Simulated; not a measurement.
Computed with DFT PBE, scalar-relativistic, plane waves, PAW. All cells share a 420 eV cutoff and Γ-centred k meshes spaced at most about 0.3 Å⁻¹ (about 0.25 or finer for metals, 2π included). No spin polarisation.

These are static total energies at zero pressure.

Question: Which of these relaxed structures of Si2P3 is the lowest in energy?
A.

Space group P-4m2 (No. 115). a = 3.421 Å, b = 3.421 Å, c = 6.686 Å, α = 90.00°, β = 90.00°, γ = 90.00°
| atom | site | symmetry | x | y | z |
| --- | --- | --- | --- | --- | --- |
| Si | 2g | 2mm. | 0.5000 | 0.0000 | 0.2714 |
| P | 1a | -4m2 | 0.0000 | 0.0000 | 0.0000 |
| P | 2g | 2mm. | 0.5000 | 0.0000 | 0.6551 |

B.

Space group P-3m1 (No. 164). a = 3.497 Å, b = 3.497 Å, c = 22.841 Å, α = 90.00°, β = 90.00°, γ = 120.00°
```
atom  site  symmetry       x       y       z
  Si    2d       3m. 0.6667  0.3333  0.3652
  Si    2d       3m. 0.6667  0.3333  0.2624
   P    2d       3m. 0.3333  0.6667  0.0263
   P    2d       3m. 0.3333  0.6667  0.4101
   P    2c       3m. 0.0000  0.0000  0.2175
```

C.

Space group R3m:H (No. 160). a = 3.572 Å, b = 3.572 Å, c = 22.849 Å, α = 90.00°, β = 90.00°, γ = 120.00°
```tsv
atom	site	symmetry	x	y	z
Si	3a	3m	0.3333	0.6667	0.1396
Si	3a	3m	0.0000	0.0000	0.2917
P	3a	3m	0.3333	0.6667	0.2375
P	3a	3m	0.6667	0.3333	0.0936
P	3a	3m	0.0000	0.0000	0.0144
```

Answer: B. The next of these, C, lies 139 meV/atom higher. Counting P atoms around Si (those within 1.25 times the shortest such distance or 1.15 times the sum of covalent radii; a slash parts the counts of unlike sites): B has Si 3; C has Si 4/6; A has Si 7. B holds Si–Si pairs (shortest 2.35 Å) and P–P nets (shortest 2.35 Å) (bonds between like non-metal atoms; other contacts aren't counted). All come from invented guesses.

No dispersion correction is applied, so the spacing and binding between layers, chains or molecules are poorly described (P-3m1, R3m), and this can change margins and order among such cells. In R3m, P-4m2 an odd number of electrons in the primitive cell allows no gap without spin; a larger cell or a magnetic state could open one. Cells relaxed within their symmetry can be saddle points. Some candidate types were left out of the draw beforehand, so a known form may be missing.
